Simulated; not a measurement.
# CsRe (F-43m): single point with PBE

Aim: the single point of CsRe with PBE.

Everything below comes from runs of the program. Logs are shortened: lines on timing, memory, paths and dates and some standing lists are left out, and cuts for length are marked.

## Step 1: The structure

The structure is cubic, space group F-43m (No. 216). The conventional cell has a = 6.845 Å, b = 6.845 Å, c = 6.845 Å, α = 90.00°, β = 90.00°, γ = 90.00°. Around Cs (site symmetry -43m) lie 4 Re at 2.96 Å. Around Re (site symmetry -43m) lie 4 Cs at 2.96 Å.

The cell was built by a generator and needn't be a form met in nature.

## Step 2: Single point, PBE

Input file input.yaml:

```yaml
crystal:
  lattice:
    - [0.0, 3.42230239, 3.42230239]
    - [3.42230239, 0.0, 3.42230239]
    - [3.42230239, 3.42230239, 0.0]
  atoms:
    - { symbol: Cs, position: [0.25, 0.25, 0.25] }
    - { symbol: Re, position: [0.5, 0.5, 0.5] }
hamiltonian:
  xc: pbe
  pseudopotentials: { kind: paw }
kpoints:
  mp_grid: { grid: [7, 7, 7] }
scf:
  occupations: { method: fermi_dirac, width: 0.05 }
output:
  forces: true
  stress: true
  eigenvalues: true
```

Potentials or basis: built-in PAW.

Run with:

```bash
$ dft run input.yaml --threads 2 --pin off --max-ram 5632MiB --backend cpu --events-out ev --progress --plain --runs-dir out
```

What it wrote:

```text
Warning: RAYON_NUM_THREADS=2 ignored (pool sized by the plan → 2); use --threads N
Engine: dft, aarch64-unknown-linux-gnu
Pseudopotentials: kind: paw
Pseudopotential: Cs, paw, valence charge 9, recommended cutoff 420 eV (normal), Cs.paw
Pseudopotential: Re, paw, valence charge 15, recommended cutoff 420 eV (normal), Re.paw
Functional definition: PBE
  parameter kappa = 0.804
  parameter beta = 0.06672455060314922
  exchange = pbe_x(kappa = kappa, mu = beta*pi^2/3)
  correlation = pbe_c(beta = beta)
Crystal: 2 atoms, lattice volume = 80.165 Å³
Basis set: ecut = 420 eV, 1471 PW (Γ), exchange–correlation on 72×72×72 points (8 copies of the dense FFT grid, shifted against one another)
Bands: 16, of which v1, the nominal top of the filled ones, is band 12 counted from 1 (11 counted from 0)
Symmetry: 24 space group operations
Space group: F-43m (ITA 216), of the structure as read, at distance tolerance 4.3e-5 Å
k-points: 20 of 343 (time reversal used)
Non-local potential: Cs, projectors of the file, l = 0: 3, l = 1: 2, l = 2: 2, l = 3: 2
Non-local potential: Re, projectors of the file, l = 0: 3, l = 1: 2, l = 2: 2, l = 3: 1
PAW form: soft (Blöchl's): semilocal exchange-correlation on the pseudo side does not see the compensation charge
PAW one-centre angular grid: Cs, 194 points (default); XC on 64 Gauss nodes
PAW one-centre angular grid: Re, 590 points (default); XC on 64 Gauss nodes
Initial density: superposition of atomic densities (neutral atoms: chi_scale 0, normalization atom), corrected by the library's trained network
Initial wavefunctions: pseudopotential atomic-orbital guess
Functional: x = pbe(κ = 0.804, μ = 0.2195149727645171), c = pbe(β = 0.06672455060314922)
SCF iter   1: F=—  HF=-16530.536187 eV  |F-HF|=—  |Δ(HF+E_count)|=         —  Δρ=2.04e-2  dr2=7.23e-1  ethr=1.77e-3  ⟨swp⟩=5.8  Hψ=1696  notcnv=0
preconditioner: auto → LDOS  [metal: Δε(μ)=0.044 eV  Ē_g=6.118 eV  σ=0.050 eV  W_gap=0.21  n_scr=14 (ndim 8)  ℏωp=15.5 eV  f_vac=0.080  D(μ)=6.76/eV (n_scr^D=64)  β→1.0]
SCF iter   2: F=—  HF=-16530.432837 eV  |F-HF|=—  |Δ(HF+E_count)|=   1.03e-1  Δρ=7.27e-3  dr2=6.10e-2  ethr=1.77e-3  ⟨swp⟩=2.0  Hψ=635  notcnv=0
SCF iter   3: F=—  HF=-16530.436470 eV  |F-HF|=—  |Δ(HF+E_count)|=   3.63e-3  Δρ=5.45e-3  dr2=4.44e-2  ethr=2.54e-4  ⟨swp⟩=3.0  Hψ=639  notcnv=0
SCF iter   4: F=—  HF=-16530.430214 eV  |F-HF|=—  |Δ(HF+E_count)|=   6.26e-3  Δρ=8.46e-4  dr2=6.19e-4  ethr=1.85e-4  ⟨swp⟩=2.0  Hψ=471  notcnv=0
SCF iter   5: F=—  HF=-16530.430415 eV  |F-HF|=—  |Δ(HF+E_count)|=   2.00e-4  Δρ=1.04e-4  dr2=1.22e-5  ethr=2.58e-6  ⟨swp⟩=2.4  Hψ=565  notcnv=0
SCF iter   6: F=—  HF=-16530.430417 eV  |F-HF|=—  |Δ(HF+E_count)|=   2.34e-6  Δρ=2.92e-5  dr2=1.27e-6  ethr=5.09e-8  ⟨swp⟩=2.4  Hψ=502  notcnv=0
SCF iter   7: F=—  HF=-16530.430417 eV  |F-HF|=—  |Δ(HF+E_count)|=   7.09e-8  Δρ=8.35e-6  dr2=1.05e-7  ethr=5.29e-9  ⟨swp⟩=2.3  Hψ=437  notcnv=0
SCF iter   8: F=-16530.430417 eV  HF=-16530.430417 eV  |F-HF|=5.82e-11  |Δ(HF+E_count)|=   8.79e-9  Δρ=7.53e-7  dr2=7.27e-10  ethr=4.17e-10  ⟨swp⟩=4.1  Hψ=992  notcnv=0
SCF 1 converged in 8 iterations: F = -16530.430417 eV  dr2 = 7.27e-10
SCF converged after 8 iterations
Free energy (F): -16530.430417 eV
Harris-Foulkes:  -16530.430417 eV  (|F-HF|=5.82e-11)
Internal energy: -16530.368144 eV  (E = F + TS)
E sigma→0 (E₀):  -16530.399281 eV
Entropy (-TS):   -0.062273 eV (-31.136 meV/atom)
Fermi energy:    6.817685 eV
--- Per-component energies (eV) ---
  E_band       = -342.973734
  E_kinetic    = 678.094741
  E_local      = -2066.816671  (includes V_loc(G=0)·N_el)
  E_nonlocal   = 88.604218
  E_hartree    = 772.930195
  E_xc         = -571.459094
  E_vxc        = -422.098904  (∫ρ·V_xc dr)
  E_paw        = -13728.183417  (= ΣΔE_a)
  E_vpaw       = -166.616695  (= ΣTr[D̂ρ^β])
  E_aug_tail   = -0.000082  (compensation charges beyond the density's cutoff)
  E_ewald      = -1703.538035
  E_smearing   = -0.062273  (= −TS)
  E_closure    = 0.000000  (closes the sum)
  Σ components = -16530.430417   (vs F -16530.430417, Δ=0.00e0)
--- Forces (eV/Å), atoms counted from 1 ---
  atom   1  Cs    -0.00000000     0.00000000     0.00000000
  atom   2  Re     0.00000000    -0.00000000     0.00000000
  max |Σ_I F_I| component: 2.96e-16 eV/Å
--- Stress (GPa, compression-positive) ---
       -1.531766       0.000000       0.000000
        0.000000      -1.531766      -0.000000
        0.000000      -0.000000      -1.531766
  P = ⅓ Tr σ = -1.5318 GPa (-15.318 kbar)
--- Band table (eV; the first three rows and the last of 20) ---
  k-point 0: bands = ["-72.3087", "-34.2519", "-34.2519", "-34.2519", "-14.9925", "-1.9818", "-1.9818", "-1.9818", "4.5205", "6.2175", "6.2175", "7.3219", "7.3219", "7.3219", "10.2300", "10.2300"]
  k-point 1: bands = ["-72.3087", "-34.2524", "-34.2520", "-34.2520", "-14.9823", "-2.0773", "-1.9804", "-1.9804", "4.8501", "6.1813", "6.1813", "7.1321", "7.3135", "7.3135", "9.7437", "10.3619"]
  k-point 2: bands = ["-72.3087", "-34.2533", "-34.2521", "-34.2521", "-14.9594", "-2.2697", "-1.9775", "-1.9775", "5.5899", "6.1802", "6.1802", "6.6710", "7.1746", "7.1746", "9.3496", "10.6959"]
  k-point 19: bands = ["-72.3086", "-34.2539", "-34.2529", "-34.2526", "-14.9216", "-2.3549", "-2.1492", "-1.9955", "5.7584", "5.9708", "6.3758", "6.7545", "7.0604", "7.3272", "9.6980", "10.4190"]
```

Run time: 1.4 s. Hardware: 2 threads of Arm Neoverse V2, shared host; peak memory 0.35 GiB.

What came out:

| Item | Value |
| --- | --- |
| Free energy | -16530.4304 eV |
| Pressure | -1.5 GPa |
| Band gap on the k mesh | none (metal or under the smearing width) |

The run has no spin-orbit coupling, so splittings on Cs, Re are missing.
